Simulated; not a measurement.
# Ba₃V₂O₈ — coordination and ¹⁷O quadrupole coupling

Cell: a Materials Project structure (computed, not necessarily an observed phase) whose atoms were relaxed with PBE, the cell held.

Space group R-3m:H (No. 166); a = 5.8121, c = 21.4869 Å, γ = 120.00°.

```csv
site,Wyckoff,site symmetry,x,y,z
Ba1,6c,3m,0.0000,0.0000,0.2057
Ba3,3a,-3m,0.0000,0.0000,0.0000
V,6c,3m,0.0000,0.0000,0.5931
O6,6c,3m,0.0000,0.0000,0.6726
O8,18h,.m,0.6771,0.8386,0.5660
```

One atom of each set is listed; the run and its k-mesh use a cell of 13 atoms with edges of 7.91, 7.91, 7.91 Å.

The numbers come from a DFT calculation (r2SCAN, plane waves and PAW, scalar-relativistic, 500 eV cutoff, Γ-centred 4×4×4 k-points, Fermi–Dirac smearing 0.02 eV).

Q(¹⁷O) = -25.58 mb.

(1) Order the O environments from the weakest to the strongest quadrupole coupling.
A. O6: 1 V at 1.71 Å; also 1 Ba at 2.62 Å
B. O8: 1 V at 1.73 Å; also 4 Ba at 2.77–2.96 Å

Answers

(1) A (0.505 MHz, η = 0.00), B (1.17 MHz, η = 0.38).

An axis of threefold or higher order runs through O6, so V_zz lies along it and η is zero. Like point charges on the first shell alone (each adding as 1/d³) would put O6 above O8: the covalent part of each bond and the atoms beyond the first shell count as well.

The largest force is 0.4 eV/Å, so the atoms aren't at the calculated equilibrium and relaxing them would move these values.

The run behind this (13 atoms in its input) took 49 s of wall time on one thread of Arm Neoverse V1. Launch command: `dft run input.yaml --threads 1 --pin off --max-ram 2560MiB --backend cpu --events-out ev --progress --plain --runs-dir out`. The host was shared, and the program was a development build.
